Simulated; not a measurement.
## Does the structure type survive?

Computed with an electronic-structure code, DFT PBE, scalar-relativistic, plane waves, PAW. Settings: cutoff 420 eV, Γ-centred meshes no coarser than 0.19 Å⁻¹ for metals and 0.3 Å⁻¹ for insulators (2π included), Gaussian smearing.

Each formula is placed on the named type at a guessed volume, then cell and atoms relax at zero pressure without lowering the symmetry. Keeping the type says nothing about stability against other structures or lower symmetry. Neighbours of unlike kind are counted within 25 % of the shortest distance of their pair. The atoms listed around a site end at a clear gap in distance instead, so their number can differ.

Spin–orbit coupling is left out.

Does YB keep the hexagonal BN type (P6_3/mmc, No. 194), with Y for B, B for N?

No. It keeps the space group, but the neighbours change from Y 3 B; B 3 Y to Y 5 B; B 5 Y, with a = 4.417 Å, c = 5.372 Å. Y is coordinated by 5 B at 2.55–2.69 Å; B has 5 Y at 2.55–2.69 Å.

YCuAs on the matlockite type (P4/nmm, No. 129), with Y for Pb, Cu for Cl, As for F: does the type hold?

Only loosely: the neighbours of unlike kind stay the same, but the proportions of the cell change a good deal: a = 3.765 Å, c = 8.908 Å. Y has 1 Cu at 2.80 Å, 4 As at 2.98 Å and 4 Cu at 3.05 Å; Cu has 1 Y at 2.80 Å, 4 Cu at 2.97 Å and 4 Y at 3.05 Å; As has 4 As at 2.66 Å and 4 Y at 2.98 Å.

Sr2W on the anti-CaCl2 type (Pnnm, No. 58), with W for Ca, Sr for Cl: does the type hold?

Only loosely: the neighbours of unlike kind stay the same, but the proportions of the cell change a good deal: a = 8.061 Å, b = 8.151 Å, c = 3.191 Å. Sr has 3 W at 3.07–3.17 Å and 2 Sr at 3.19 Å; W has 6 Sr at 3.07–3.17 Å and 2 W at 3.19 Å.

Does Ca3P keep the Na3As type (P6_3/mmc, No. 194), with P for As, Ca for Na?

Yes: a = 5.246 Å, c = 9.510 Å. Around Ca on Wyckoff site b (2 atoms of the primitive cell) lie 3 P at 3.03 Å and 6 Ca at 3.54 Å (next Ca at 4.21 Å); around Ca on Wyckoff site f (4 atoms of the primitive cell) lie 1 P at 2.93 Å, 3 Ca at 3.22 Å, 3 P at 3.54 Å and 4 Ca at 3.54–3.66 Å (next Ca at 4.21 Å); around P lie 5 Ca at 2.93–3.03 Å and 6 Ca at 3.54 Å.

Cost: 4 runs of about 8 core-minutes in all, on Intel Xeon Platinum 8488C (Sapphire Rapids), Arm Neoverse V2 (shared hosts).